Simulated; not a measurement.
Input

```yaml
crystal:
  lattice:
    - [-1.737940479, 1.737940479, 1.737940479]
    - [1.737940479, -1.737940479, 1.737940479]
    - [1.737940479, 1.737940479, -1.737940479]
  atoms:
    - { symbol: Li, position: [0.0, 0.0, 0.0] }
hamiltonian:
  xc: r2scan50
  pseudopotentials:
    kind: paw
    paw:
      Li: "pseudopotentials/Li.paw"
basis:
  ecutwfc: 500
  fft_grid_basis: typed
kpoints:
  mp_grid: { grid: [7, 7, 7], shift: [0, 0, 0] }
magnetization:
  spin_polarized: false
scf:
  occupations: { method: fermi_dirac, width: 0.1 }
```

and its output:

```
Engine: dft, aarch64-unknown-linux-gnu
Pseudopotentials: kind: paw
Pseudopotential: Li, paw, valence charge 3, recommended cutoff 500 eV (meta_gga) 
Functional definition: r2SCAN50
  parameter a = 0.5
  parameter k0 = 0.174
  parameter k1 = 0.065
  parameter a1 = 4.9479
  exchange = (1 - a)*r2scan_x(k0 = k0, k1 = k1, a1 = a1) + a*exact_x
  correlation = r2scan_c
Crystal: 1 atoms, lattice volume = 20.997 Å³
Basis set: ecut = 500 eV, 555 PW (Γ), exchange–correlation on 96×96×96 points (64 copies of the dense FFT grid, shifted against one another)
Bands: 6, of which v1, the nominal top of the filled ones, is band 2 counted from 1 (1 counted from 0)
Symmetry: 48 space group operations
Space group: Im-3m (ITA 229), of the structure as read, at distance tolerance 2.8e-5 Å
k-points: 20 of 343
Non-local potential: Li, projectors of the file, l = 0: 3, l = 1: 2, l = 2: 1
PAW form: soft (Blöchl's): semilocal exchange-correlation on the pseudo side does not see the compensation charge
PAW one-centre angular grid: Li, 302 points (default); XC on 327 of its mesh's 2665 points in the sphere
Initial density: superposition of atomic densities (neutral atoms: chi_scale 0, normalization atom), corrected by the library's trained network
Initial wavefunctions: pseudopotential atomic-orbital guess
Functional: x = r2scan, c = r2scan; τ floored in thin density (d = 2e-4 eV/Å³), warm-up for x = 0.5 r2scan + 0.5 exact, c = r2scan; τ floored in thin density (d = 2e-4 eV/Å³)
SCF iter   1: F=—  HF=-205.143801 eV  |F-HF|=—  |Δ(HF+E_count)|=         —  Δρ=2.24e-3  dr2=3.02e-4  dr2_τ=3.18e-4  ethr=1.77e-3  ⟨swp⟩=6.0  Hψ=570  notcnv=0
SCF iter   2: F=—  HF=-205.143643 eV  |F-HF|=—  |Δ(HF+E_count)|=   1.58e-4  Δρ=1.04e-3  dr2=7.51e-5  dr2_τ=6.56e-6  ethr=1.01e-5  ⟨swp⟩=4.0  Hψ=302  notcnv=0
iter 3 solved again at ethr=1.07e-8 eV; its pass at ethr=2.50e-6 eV (dr2=3.22e-7 eV) is discarded
SCF iter   3: F=—  HF=-205.143649 eV  |F-HF|=—  |Δ(HF+E_count)|=   6.36e-6  Δρ=5.62e-5  dr2=3.23e-7  dr2_τ=1.62e-7  ethr=1.07e-8  ⟨swp⟩=2.0  Hψ=342  notcnv=0
SCF iter   4: F=—  HF=-205.143652 eV  |F-HF|=—  |Δ(HF+E_count)|=   2.78e-6  Δρ=1.22e-5  dr2=7.88e-9  dr2_τ=1.66e-9  ethr=1.07e-8  ⟨swp⟩=4.0  Hψ=218  notcnv=0
SCF iter   5: F=-205.143652 eV  HF=-205.143652 eV  |F-HF|=1.41e-9  |Δ(HF+E_count)|=   5.94e-9  Δρ=1.50e-6  dr2=1.39e-10  dr2_τ=2.02e-11  ethr=2.63e-10  ⟨swp⟩=2.9  Hψ=183  notcnv=0
SCF 1 converged in 5 iterations: F = -205.143652 eV  dr2 = 1.39e-10
Initial density: handed on by an earlier stage of this run
Initial wavefunctions: those handed on with the density
Functional: x = 0.5 r2scan + 0.5 exact, c = r2scan; τ floored in thin density (d = 2e-4 eV/Å³)
Frozen-core exchange: fock
iter 1 solved again at ethr=2.04e-6 eV; its pass at ethr=1.00e-1 eV (dr2=6.12e-5 eV) is discarded
SCF iter   1: F=—  HF=-205.048302 eV  |F-HF|=—  |Δ(HF+E_count)|=         —  Δρ=1.15e-3  dr2=2.74e-4  dr2_τ=1.94e-5  ethr=2.04e-6  ⟨swp⟩=5.1  Hψ=721  notcnv=0
SCF iter   2: F=—  HF=-205.048203 eV  |F-HF|=—  |Δ(HF+E_count)|=   9.94e-5  Δρ=5.25e-4  dr2=1.92e-4  dr2_τ=2.26e-6  ethr=2.04e-6  ⟨swp⟩=2.7  Hψ=171  notcnv=0
SCF iter   3: F=—  HF=-205.048182 eV  |F-HF|=—  |Δ(HF+E_count)|=   2.06e-5  Δρ=1.87e-5  dr2=1.69e-4  dr2_τ=6.87e-9  ethr=6.42e-7  ⟨swp⟩=3.0  Hψ=185  notcnv=0
SCF iter   4: F=—  HF=-205.050129 eV  |F-HF|=—  |Δ(HF+E_count)|=   1.95e-3  Δρ=1.59e-4  dr2=6.16e-6  dr2_τ=1.33e-7  ethr=4.94e-10  ⟨swp⟩=4.5  Hψ=427  notcnv=0  defer=1
SCF iter   5: F=—  HF=-205.050124 eV  |F-HF|=—  |Δ(HF+E_count)|=   5.03e-6  Δρ=9.45e-6  dr2=4.01e-6  dr2_τ=1.58e-9  ethr=4.94e-10  ⟨swp⟩=4.0  Hψ=304  notcnv=0
SCF iter   6: F=-205.050146 eV  HF=-205.050146 eV  |F-HF|=2.97e-7  |Δ(HF+E_count)|=   2.25e-5  Δρ=3.07e-5  dr2=7.01e-8  dr2_τ=5.20e-9  ethr=2.57e-10  ⟨swp⟩=4.0  Hψ=319  notcnv=0
SCF 2 stopped early in 6 iterations: F = -205.050146 eV  dr2 = 7.01e-8
hybrid outer 1: dexx = +2.160e-3 eV, tail = 5.17e-6 eV
Frozen-core exchange: fock
SCF iter   1: F=—  HF=-205.050149 eV  |F-HF|=—  |Δ(HF+E_count)|=         —  Δρ=7.20e-6  dr2=1.53e-6  dr2_τ=6.16e-9  ethr=8.61e-7  ⟨swp⟩=2.7  Hψ=261  notcnv=0
SCF iter   2: F=—  HF=-205.050149 eV  |F-HF|=—  |Δ(HF+E_count)|=   2.29e-8  Δρ=3.19e-6  dr2=1.53e-6  dr2_τ=2.93e-10  ethr=6.72e-11  ⟨swp⟩=4.0  Hψ=274  notcnv=0
SCF iter   3: F=-205.050184 eV  HF=-205.050184 eV  |F-HF|=8.03e-9  |Δ(HF+E_count)|=   3.48e-5  Δρ=5.29e-6  dr2=1.32e-8  dr2_τ=1.87e-10  ethr=2.28e-11  ⟨swp⟩=4.0  Hψ=273  notcnv=0
SCF 3 converged in 3 iterations: F = -205.050184 eV  dr2 = 1.32e-8
hybrid outer 2: dexx = +4.809e-8 eV, tail = 5.20e-8 eV, Δε = 2.47e-3 eV (about 3.29e-4 eV left of the loop's levels)
hybrid SCF converged: 2 outer / 9 inner (+5 warm-up), last move |dexx| = 4.81e-8 eV, tail = 5.20e-8 eV
Stability not checked: this state was not tested for a lower state beside it, because the functional holds exact exchange (a hybrid, or Hartree-Fock), whose exchange loop this test does not read (fock_operator; see scf.lower_state_search)
Free energy (F): -205.050184 eV
Frozen-core exchange: fock
Harris-Foulkes:  -205.050184 eV  (|F-HF|=8.03e-9)
Internal energy: -205.042437 eV  (E = F + TS)
E sigma→0 (E₀):  -205.046310 eV
Entropy (-TS):   -0.007747 eV (-7.747 meV/atom)
Fermi energy:    0.790987 eV
--- Per-component energies (eV) ---
  E_band       = -110.642617
  E_kinetic    = 21.178959
  E_local      = -133.523079  (includes V_loc(G=0)·N_el)
  E_nonlocal   = -33.302995
  E_hartree    = 39.766377
  E_xc         = -5.412507
  E_vxc        = -7.224875  (∫ρ·V_xc dr)
  E_exx        = -24.567399  (= α·E_x^exact, valence–valence)
  E_paw        = -1.338023  (= ΣΔE_a)
  E_vpaw       = 11.647546  (= ΣTr[D̂ρ^β])
  E_aug_tail   = -0.000099  (compensation charges beyond the density's cutoff)
  E_vtau       = 0.183895  (kinetic-family band-sum trace: ∫τ·v_τ [+ j·A + Jᵃ·Aᵃ] dr)
  E_ewald      = -67.843670
  E_smearing   = -0.007747  (= −TS)
  E_closure    = 0.000000  (closes the sum)
  Σ components = -205.050184   (vs F -205.050184, Δ=-2.84e-14)
--- Band table (eV; the first three rows and the last of 20) ---
  k-point 0: bands = ["-54.5285", "-5.0363", "17.7507", "17.7507"]
  k-point 1: bands = ["-54.5248", "-4.4436", "14.9232", "16.1661"]
  k-point 2: bands = ["-54.5169", "-2.7240", "10.2115", "14.3446"]
  k-point 19: bands = ["-54.5017", "6.1028", "8.4478", "8.4478"]
  guard bands above this table: 2 of the run's 6 bands. The solve was not asked for them (output.publish_guard_bands: true or output.eigenvalues: true publishes all)
```

Timing: the run behind this took 4.2 s on 4 threads (processor not recorded). The program was a development build.
